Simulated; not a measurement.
# WO3 under strain — field gradients at the nuclei

The cell is a COD entry, relaxed with PBE at fixed cell and then changed (z compressed by 1 %, ions relaxed).

```
CELL_PARAMETERS angstrom
5.55800 0.00000 0.00000
0.00000 5.55800 0.00000
0.00000 0.00000 3.70755
ATOMIC_POSITIONS crystal
W 0.50000 0.00000 0.99738
W 0.00000 0.50000 0.00262
O 0.50000 0.00000 0.49899
O 0.00000 0.50000 0.50101
O 0.25000 0.75000 0.00000
O 0.75000 0.75000 0.00000
O 0.75000 0.25000 0.00000
O 0.25000 0.25000 0.00000
```

Atom numbers follow the list; atoms alike are taken as one site, whose name carries the number of the first.

Level of theory: DFT, PBE, plane waves and PAW, scalar-relativistic, 420 eV cutoff, Γ-centred 6×6×8 k-points, Fermi–Dirac smearing 0.02 eV.

C_Q = eQV_zz/h, which is 24.18 MHz for Q = 1 b and V_zz = 10²¹ V/m²; η = (V_xx − V_yy)/V_zz. Directions are in the Cartesian axes of the cell vectors above, for the atom listed; none is given where the gradient is under 0.02 or η is above 0.95.

```json
{"site": "W", "first atom": "1", "first shell": "6 O at 1.85–1.97 Å", "V_zz (10²¹ V/m²)": "-34.4", "η": "0.00", "direction of V_zz (x, y, z)": "0.00 0.00 1.00"}
{"site": "O3", "first atom": "3", "first shell": "2 W at 1.85–1.86 Å, angle 180°", "V_zz (10²¹ V/m²)": "1.34", "η": "0.00", "direction of V_zz (x, y, z)": "0.00 0.00 1.00"}
{"site": "O5", "first atom": "5", "first shell": "2 W at 1.97 Å, angle 180°", "V_zz (10²¹ V/m²)": "4.73", "η": "0.28", "direction of V_zz (x, y, z)": "0.71 0.71 0.00"}
```

An axis of threefold or higher order runs through W and O3, so V_zz lies along it and η is zero. At O5 V_zz points along the line of its two bonds (within 1°).

Without spin–orbit coupling the gradients at and beside W can be off by some per cent, at some sites by more. With a gap of 0.4 eV on this mesh, the gradients can still move by some per cent as the k-mesh gets denser. The database positions were far from equilibrium, so the relaxed structure may not be the compound's real one.

The run behind this (8 atoms in its input) took 15 s of wall time on one thread of Intel Xeon 6975P-C (Granite Rapids), with a peak memory of 0.57 GiB. Command: `dft run input.yaml --threads 1 --pin off --max-ram 3072MiB --backend cpu --events-out ev --progress --plain --runs-dir out`. The host was shared with other jobs. The program was a development build.
